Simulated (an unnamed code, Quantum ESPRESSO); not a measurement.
# Zr(0001), 4 layers, one monolayer of S on fcc sites against a metal electrode, part 3 of 6

Wanted: the capacitance of Zr(0001), 4 layers, one monolayer of S on fcc sites by the effective screening medium.

Quantum ESPRESSO 7.5; plane-wave DFT, PBE, GBRV ultrasoft pseudopotentials; geometry by the unnamed code with PAW datasets.

So far. Step 3 (Self-consistent run: charge -0.0271 e): Inside the slab this potential holds the local part of the pseudopotentials, which can be repulsive at the nuclei; only its value in the vacuum has a meaning of its own. Step 3 (Self-consistent run: charge -0.0271 e): Gauss's law asks for a slope of 180.95 q/A = -0.543 eV/Å in the gap; the run gives -0.543.

**4. Ground state: charge -0.0136 e**

The charge is stepped; where the run before has converged, its density is the start.

Input file q1.in:

```
&control
  prefix = 'q1'
  outdir = './out'
  pseudo_dir = './pseudo'
  calculation = 'scf'
  tprnfor = .true.
/
&system
  ibrav = 0
  nat = 5
  ntyp = 2
  ecutwfc = 40
  ecutrho = 200
  occupations = 'smearing'
  smearing = 'mv'
  degauss = 0.02
  assume_isolated = 'esm'
  esm_bc = 'bc3'
  tot_charge = -0.0136
/
&electrons
  conv_thr = 1e-08
  mixing_beta = 0.4
  electron_maxstep = 120
  mixing_mode = 'local-TF'
  startingpot = 'file'
/
ATOMIC_SPECIES
  Zr  91.2240  zr_pbe_v1.uspp.F.UPF
  S   32.0600  s_pbe_v1.4.uspp.F.UPF
CELL_PARAMETERS angstrom
  3.22999999998630 0.00000000000000 0.00000000000000
  1.61499999999315 2.79726205421187 0.00000000000000
  0.00000000000000 0.00000000000000 25.71808500000000
ATOMIC_POSITIONS crystal
  Zr  0.666666666667 0.666666666667 -0.107813000259
  Zr  -0.000000000000 -0.000000000000 -0.007778530359
  Zr  0.666666666667 0.666666666667 0.094231483546
  Zr  -0.000000000000 -0.000000000000 0.196352236674
  S   0.333333333333 0.333333333333 0.259900529327
K_POINTS automatic
  12 12 1 0 0 0
```

Started as:

```console
> cp -r out/q0.save out/q1.save
> OMP_NUM_THREADS=1 mpirun -n 4 pw.x -nk 4 -in q1.in > q1.out
```

Output:

```text
[banner, memory and clock lines left out]
Program PWSCF v.7.5 starts
[...]
Message from routine setup:
[...]
number of electrons       =        54.01
     number of Kohn-Sham states=           32
     kinetic-energy cutoff     =      40.0000  Ry
     charge density cutoff     =     200.0000  Ry
[...]
number of k points=    19  Marzari-Vanderbilt smearing, width (Ry)=  0.0200
[...]
Dense  grid:    74985 G-vectors     FFT dimensions: (  27,  27, 225)
[...]
The initial density is read from file :
[...]
negative rho (up, down):  2.460E-01 0.000E+00
     Starting wfcs are   56 randomized atomic wfcs
[...]
negative rho (up, down):  2.471E-01 0.000E+00
[...]
estimated scf accuracy    <       4.53057576 Ry
[...]
negative rho (up, down):  2.470E-01 0.000E+00
[...]
estimated scf accuracy    <       0.20214834 Ry
[...]
negative rho (up, down):  2.468E-01 0.000E+00
[...]
estimated scf accuracy    <       0.05036375 Ry
[...]
negative rho (up, down):  2.460E-01 0.000E+00
[...]
estimated scf accuracy    <       0.02012545 Ry
[...]
negative rho (up, down):  2.459E-01 0.000E+00
[...]
estimated scf accuracy    <       0.02338229 Ry
[...]
negative rho (up, down):  2.456E-01 0.000E+00
[...]
estimated scf accuracy    <       0.01137702 Ry
[...]
negative rho (up, down):  2.456E-01 0.000E+00
[...]
estimated scf accuracy    <       0.00342001 Ry
[...]
negative rho (up, down):  2.457E-01 0.000E+00
[...]
estimated scf accuracy    <       0.01216613 Ry
[...]
negative rho (up, down):  2.457E-01 0.000E+00
[...]
estimated scf accuracy    <       0.00155183 Ry
[...]
negative rho (up, down):  2.458E-01 0.000E+00
[...]
estimated scf accuracy    <       0.00112062 Ry
[...]
negative rho (up, down):  2.458E-01 0.000E+00
[...]
estimated scf accuracy    <       0.00303252 Ry
[...]
negative rho (up, down):  2.458E-01 0.000E+00
[...]
estimated scf accuracy    <       0.00507934 Ry
[...]
negative rho (up, down):  2.458E-01 0.000E+00
[...]
estimated scf accuracy    <       0.00317963 Ry
[...]
negative rho (up, down):  2.458E-01 0.000E+00
[...]
estimated scf accuracy    <       0.00100917 Ry
[...]
negative rho (up, down):  2.459E-01 0.000E+00
[...]
estimated scf accuracy    <       0.00005211 Ry
[...]
negative rho (up, down):  2.458E-01 0.000E+00
[...]
estimated scf accuracy    <       0.00004447 Ry
[...]
negative rho (up, down):  2.458E-01 0.000E+00
[...]
estimated scf accuracy    <       0.00004378 Ry
[...]
negative rho (up, down):  2.459E-01 0.000E+00
[...]
estimated scf accuracy    <       0.00004836 Ry
[...]
negative rho (up, down):  2.459E-01 0.000E+00
[...]
estimated scf accuracy    <       0.00003269 Ry
[...]
negative rho (up, down):  2.459E-01 0.000E+00
[...]
estimated scf accuracy    <       0.00000990 Ry
[...]
negative rho (up, down):  2.459E-01 0.000E+00
[...]
estimated scf accuracy    <       0.00000761 Ry
[...]
negative rho (up, down):  2.460E-01 0.000E+00
[...]
estimated scf accuracy    <       0.00000646 Ry
[...]
negative rho (up, down):  2.460E-01 0.000E+00
[...]
estimated scf accuracy    <       0.00000440 Ry
[...]
negative rho (up, down):  2.460E-01 0.000E+00
[...]
estimated scf accuracy    <       0.00000184 Ry
[...]
negative rho (up, down):  2.460E-01 0.000E+00
[...]
estimated scf accuracy    <       0.00000105 Ry
[...]
negative rho (up, down):  2.460E-01 0.000E+00
[...]
estimated scf accuracy    <       0.00000037 Ry
[...]
negative rho (up, down):  2.460E-01 0.000E+00
[...]
estimated scf accuracy    <       0.00000031 Ry
[...]
negative rho (up, down):  2.460E-01 0.000E+00
[...]
estimated scf accuracy    <       0.00000016 Ry
[...]
negative rho (up, down):  2.460E-01 0.000E+00
[...]
estimated scf accuracy    <       0.00000020 Ry
[...]
negative rho (up, down):  2.460E-01 0.000E+00
[...]
estimated scf accuracy    <       0.00000005 Ry
[...]
negative rho (up, down):  2.460E-01 0.000E+00
[...]
estimated scf accuracy    <       0.00000003 Ry
[...]
negative rho (up, down):  2.460E-01 0.000E+00
[...]
estimated scf accuracy    <       0.00000003 Ry
[...]
negative rho (up, down):  2.460E-01 0.000E+00
[...]
estimated scf accuracy    <       0.00000003 Ry
[...]
negative rho (up, down):  2.460E-01 0.000E+00
[...]
estimated scf accuracy    <       0.00000025 Ry
[...]
negative rho (up, down):  2.460E-01 0.000E+00
[...]
estimated scf accuracy    <       0.00000005 Ry
[...]
negative rho (up, down):  2.460E-01 0.000E+00
[...]
estimated scf accuracy    <       0.00000004 Ry
[...]
negative rho (up, down):  2.460E-01 0.000E+00
[...]
estimated scf accuracy    <       0.00000002 Ry
[...]
negative rho (up, down):  2.460E-01 0.000E+00
[...]
the Fermi energy is    -4.3772 ev
!    total energy              =    -420.76132603 Ry
     estimated scf accuracy    <          2.9E-09 Ry
     smearing contrib. (-TS)   =      -0.00172198 Ry
     internal energy E=F+TS    =    -420.75960405 Ry
[...]
one-electron contribution =  -39632.94389975 Ry
     hartree contribution      =   19803.33218430 Ry
     xc contribution           =     -79.55340345 Ry
     ewald contribution        =   19488.40551485 Ry
     convergence has been achieved in  38 iterations
     negative rho (up, down):  2.460E-01 0.000E+00
[...]
Total force =     0.028338     Total SCF correction =     0.000243
[...]
```

This step gave:

* Fermi energy: -4.377 eV
* vacuum line at the lower end of the cell, over the Fermi level: 4.186 eV
* slope of the potential above: -0.2726 eV/Å
* vacuum line at the upper end of the cell, over the Fermi level: 4.377 eV

The electrode's potential over the Fermi level goes from 3.003 to 4.377 eV, the far face's from 4.183 to 4.186 eV.

**5. Ground state**

q2.in, as its differences from the input of step 4:

```diff
@@ -1,3 +1,3 @@
 &control
-  prefix = 'q1'
+  prefix = 'q2'
   outdir = './out'
@@ -18,3 +18,3 @@
   esm_bc = 'bc3'
-  tot_charge = -0.0136
+  tot_charge = 0.0
 /
```

Started as:

```console
> cp -r out/q1.save out/q2.save
> OMP_NUM_THREADS=1 mpirun -n 4 pw.x -nk 4 -in q2.in > q2.out
```

Output:

```text
[banner, memory and clock lines left out]
Program PWSCF v.7.5 starts
[...]
Message from routine setup:
[...]
number of electrons       =        54.00
     number of Kohn-Sham states=           32
     kinetic-energy cutoff     =      40.0000  Ry
     charge density cutoff     =     200.0000  Ry
[...]
number of k points=    19  Marzari-Vanderbilt smearing, width (Ry)=  0.0200
[...]
Dense  grid:    74985 G-vectors     FFT dimensions: (  27,  27, 225)
[...]
The initial density is read from file :
[...]
negative rho (up, down):  2.460E-01 0.000E+00
     Starting wfcs are   56 randomized atomic wfcs
[...]
negative rho (up, down):  2.471E-01 0.000E+00
[...]
estimated scf accuracy    <       4.54075808 Ry
[...]
negative rho (up, down):  2.470E-01 0.000E+00
[...]
estimated scf accuracy    <       0.20810893 Ry
[...]
negative rho (up, down):  2.468E-01 0.000E+00
[...]
estimated scf accuracy    <       0.05090038 Ry
[...]
negative rho (up, down):  2.460E-01 0.000E+00
[...]
estimated scf accuracy    <       0.02002285 Ry
[...]
negative rho (up, down):  2.460E-01 0.000E+00
[...]
estimated scf accuracy    <       0.02831375 Ry
[...]
negative rho (up, down):  2.457E-01 0.000E+00
[...]
estimated scf accuracy    <       0.00993952 Ry
[...]
negative rho (up, down):  2.456E-01 0.000E+00
[...]
estimated scf accuracy    <       0.00361701 Ry
[...]
negative rho (up, down):  2.457E-01 0.000E+00
[...]
estimated scf accuracy    <       0.00515394 Ry
[...]
negative rho (up, down):  2.458E-01 0.000E+00
[...]
estimated scf accuracy    <       0.00143353 Ry
[...]
negative rho (up, down):  2.458E-01 0.000E+00
[...]
estimated scf accuracy    <       0.00046489 Ry
[...]
negative rho (up, down):  2.458E-01 0.000E+00
[...]
estimated scf accuracy    <       0.00063580 Ry
[...]
negative rho (up, down):  2.458E-01 0.000E+00
[...]
estimated scf accuracy    <       0.00068537 Ry
[...]
negative rho (up, down):  2.458E-01 0.000E+00
[...]
estimated scf accuracy    <       0.00190237 Ry
[...]
negative rho (up, down):  2.458E-01 0.000E+00
[...]
estimated scf accuracy    <       0.00055003 Ry
[...]
negative rho (up, down):  2.458E-01 0.000E+00
[...]
estimated scf accuracy    <       0.00055637 Ry
[...]
negative rho (up, down):  2.459E-01 0.000E+00
[...]
estimated scf accuracy    <       0.00002482 Ry
[...]
negative rho (up, down):  2.459E-01 0.000E+00
[...]
estimated scf accuracy    <       0.00004696 Ry
[...]
negative rho (up, down):  2.459E-01 0.000E+00
[...]
estimated scf accuracy    <       0.00005549 Ry
[...]
negative rho (up, down):  2.459E-01 0.000E+00
[...]
estimated scf accuracy    <       0.00008064 Ry
[...]
negative rho (up, down):  2.459E-01 0.000E+00
[...]
estimated scf accuracy    <       0.00011579 Ry
[...]
negative rho (up, down):  2.460E-01 0.000E+00
[...]
estimated scf accuracy    <       0.00011258 Ry
[...]
negative rho (up, down):  2.460E-01 0.000E+00
[...]
estimated scf accuracy    <       0.00009198 Ry
[...]
negative rho (up, down):  2.460E-01 0.000E+00
[...]
estimated scf accuracy    <       0.00011573 Ry
[...]
negative rho (up, down):  2.459E-01 0.000E+00
[...]
estimated scf accuracy    <       0.00010249 Ry
[...]
negative rho (up, down):  2.459E-01 0.000E+00
[...]
estimated scf accuracy    <       0.00000700 Ry
[...]
negative rho (up, down):  2.459E-01 0.000E+00
[...]
estimated scf accuracy    <       0.00005932 Ry
[...]
negative rho (up, down):  2.460E-01 0.000E+00
[...]
estimated scf accuracy    <       0.00004915 Ry
[...]
negative rho (up, down):  2.460E-01 0.000E+00
[...]
estimated scf accuracy    <       0.00000579 Ry
[...]
negative rho (up, down):  2.460E-01 0.000E+00
[...]
estimated scf accuracy    <       0.00001000 Ry
[...]
negative rho (up, down):  2.460E-01 0.000E+00
[...]
estimated scf accuracy    <       0.00000328 Ry
[...]
negative rho (up, down):  2.460E-01 0.000E+00
[...]
estimated scf accuracy    <       0.00000027 Ry
[...]
negative rho (up, down):  2.460E-01 0.000E+00
[...]
estimated scf accuracy    <       0.00000036 Ry
[...]
negative rho (up, down):  2.460E-01 0.000E+00
[...]
estimated scf accuracy    <       0.00000041 Ry
[...]
negative rho (up, down):  2.460E-01 0.000E+00
[...]
estimated scf accuracy    <       0.00000061 Ry
[...]
negative rho (up, down):  2.460E-01 0.000E+00
[...]
estimated scf accuracy    <       0.00000036 Ry
[...]
negative rho (up, down):  2.460E-01 0.000E+00
[...]
estimated scf accuracy    <       0.00000026 Ry
[...]
negative rho (up, down):  2.460E-01 0.000E+00
[...]
estimated scf accuracy    <       0.00000027 Ry
[...]
negative rho (up, down):  2.460E-01 0.000E+00
[...]
estimated scf accuracy    <       0.00000023 Ry
[...]
negative rho (up, down):  2.460E-01 0.000E+00
[...]
estimated scf accuracy    <       0.00000005 Ry
[...]
negative rho (up, down):  2.460E-01 0.000E+00
[...]
estimated scf accuracy    <       0.00000003 Ry
[...]
negative rho (up, down):  2.460E-01 0.000E+00
[...]
estimated scf accuracy    <       0.00000001 Ry
[...]
negative rho (up, down):  2.460E-01 0.000E+00
[...]
estimated scf accuracy    <       0.00000003 Ry
[...]
negative rho (up, down):  2.460E-01 0.000E+00
[...]
the Fermi energy is    -5.7705 ev
!    total energy              =    -420.75624261 Ry
     estimated scf accuracy    <          2.3E-09 Ry
     smearing contrib. (-TS)   =      -0.00179026 Ry
     internal energy E=F+TS    =    -420.75445235 Ry
[...]
one-electron contribution =  -39627.42305078 Ry
     hartree contribution      =   19797.80848692 Ry
     xc contribution           =     -79.54540335 Ry
     ewald contribution        =   19488.40551485 Ry
     convergence has been achieved in  43 iterations
     negative rho (up, down):  2.460E-01 0.000E+00
[...]
Total force =     0.028270     Total SCF correction =     0.000197
[...]
```

This step gave:

| Item | Value |
| --- | --- |
| Fermi energy | -5.771 eV |
| slope of the potential above | 1.02e-5 eV/Å |
| vacuum line at the upper end of the cell, over the Fermi level | 5.770 eV |

The run needed 43 iterations to bring the estimated error under 1e-08 Ry.

The electrode's potential over the Fermi level goes from 4.377 to 5.770 eV, the far face's from 4.186 to 4.186 eV.

**6. Ground state: charge 0.0136 e**

q3.in, as its differences from the input of step 5:

```diff
@@ -1,3 +1,3 @@
 &control
-  prefix = 'q2'
+  prefix = 'q3'
   outdir = './out'
@@ -18,3 +18,3 @@
   esm_bc = 'bc3'
-  tot_charge = 0.0
+  tot_charge = 0.0136
 /
```

Started as:

```console
> cp -r out/q2.save out/q3.save
> OMP_NUM_THREADS=1 mpirun -n 4 pw.x -nk 4 -in q3.in > q3.out
```

Output:

```text
[banner, memory and clock lines left out]
Program PWSCF v.7.5 starts
[...]
Message from routine setup:
[...]
number of electrons       =        53.99
     number of Kohn-Sham states=           32
     kinetic-energy cutoff     =      40.0000  Ry
     charge density cutoff     =     200.0000  Ry
[...]
number of k points=    19  Marzari-Vanderbilt smearing, width (Ry)=  0.0200
[...]
Dense  grid:    74985 G-vectors     FFT dimensions: (  27,  27, 225)
[...]
The initial density is read from file :
[...]
negative rho (up, down):  2.460E-01 0.000E+00
     Starting wfcs are   56 randomized atomic wfcs
[...]
negative rho (up, down):  2.470E-01 0.000E+00
[...]
estimated scf accuracy    <       4.50769037 Ry
[...]
negative rho (up, down):  2.469E-01 0.000E+00
[...]
estimated scf accuracy    <       0.20996695 Ry
[...]
negative rho (up, down):  2.467E-01 0.000E+00
[...]
estimated scf accuracy    <       0.04815617 Ry
[...]
negative rho (up, down):  2.460E-01 0.000E+00
[...]
estimated scf accuracy    <       0.01793241 Ry
[...]
negative rho (up, down):  2.460E-01 0.000E+00
[...]
estimated scf accuracy    <       0.03554074 Ry
[...]
negative rho (up, down):  2.457E-01 0.000E+00
[...]
estimated scf accuracy    <       0.01106325 Ry
[...]
negative rho (up, down):  2.456E-01 0.000E+00
[...]
estimated scf accuracy    <       0.00468015 Ry
[...]
negative rho (up, down):  2.456E-01 0.000E+00
[...]
estimated scf accuracy    <       0.00395073 Ry
[...]
negative rho (up, down):  2.456E-01 0.000E+00
[...]
estimated scf accuracy    <       0.00391943 Ry
[...]
negative rho (up, down):  2.457E-01 0.000E+00
[...]
estimated scf accuracy    <       0.00466414 Ry
[...]
negative rho (up, down):  2.458E-01 0.000E+00
[...]
estimated scf accuracy    <       0.00199548 Ry
[...]
negative rho (up, down):  2.458E-01 0.000E+00
[...]
estimated scf accuracy    <       0.00472272 Ry
[...]
negative rho (up, down):  2.460E-01 0.000E+00
[...]
estimated scf accuracy    <       0.00000649 Ry
[...]
negative rho (up, down):  2.460E-01 0.000E+00
[...]
estimated scf accuracy    <       0.00000102 Ry
[...]
negative rho (up, down):  2.460E-01 0.000E+00
[...]
estimated scf accuracy    <       0.00000135 Ry
[...]
negative rho (up, down):  2.460E-01 0.000E+00
[...]
estimated scf accuracy    <       0.00000050 Ry
[...]
negative rho (up, down):  2.460E-01 0.000E+00
[...]
estimated scf accuracy    <       0.00000016 Ry
[...]
negative rho (up, down):  2.460E-01 0.000E+00
[...]
estimated scf accuracy    <       0.00000002 Ry
[...]
negative rho (up, down):  2.460E-01 0.000E+00
[...]
estimated scf accuracy    <       0.00000018 Ry
[...]
negative rho (up, down):  2.460E-01 0.000E+00
[...]
estimated scf accuracy    <       0.00000004 Ry
[...]
negative rho (up, down):  2.460E-01 0.000E+00
[...]
estimated scf accuracy    <       0.00000001 Ry
[...]
negative rho (up, down):  2.460E-01 0.000E+00
[...]
the Fermi energy is    -7.1709 ev
!    total energy              =    -420.74977006 Ry
     estimated scf accuracy    <          9.1E-09 Ry
     smearing contrib. (-TS)   =      -0.00185763 Ry
     internal energy E=F+TS    =    -420.74791243 Ry
[...]
one-electron contribution =  -39621.87170515 Ry
     hartree contribution      =   19792.25552016 Ry
     xc contribution           =     -79.53724229 Ry
     ewald contribution        =   19488.40551485 Ry
     convergence has been achieved in  54 iterations
     negative rho (up, down):  2.460E-01 0.000E+00
[...]
Total force =     0.028347     Total SCF correction =     0.000484
[...]
```

Read from the output:

- Fermi energy: -7.171 eV
- vacuum line at the lower end of the cell, over the Fermi level: 4.184 eV
- slope of the potential above: 0.2727 eV/Å
- vacuum line at the upper end of the cell, over the Fermi level: 7.171 eV

The electrode's potential over the Fermi level goes from 5.770 to 7.171 eV, the far face's from 4.186 to 4.184 eV.

(Continued in part 4 of 6.)

[Logs are printed without paths, hosts, clocks, repeated set-up lines and the standing remarks that a program may print on its own settings, such as how far it seeks lower states.]

[Hosts, paths, dates, database ids (printed as entryN), source tags and the programs' standing remarks are cut or masked in the printed files.]

[Maps of the electrostatic potential energy from the unnamed code leave out the sawtooth potential of an applied field or a dipole correction, so their vacuum need not be flat; planar profiles and work functions include it.]
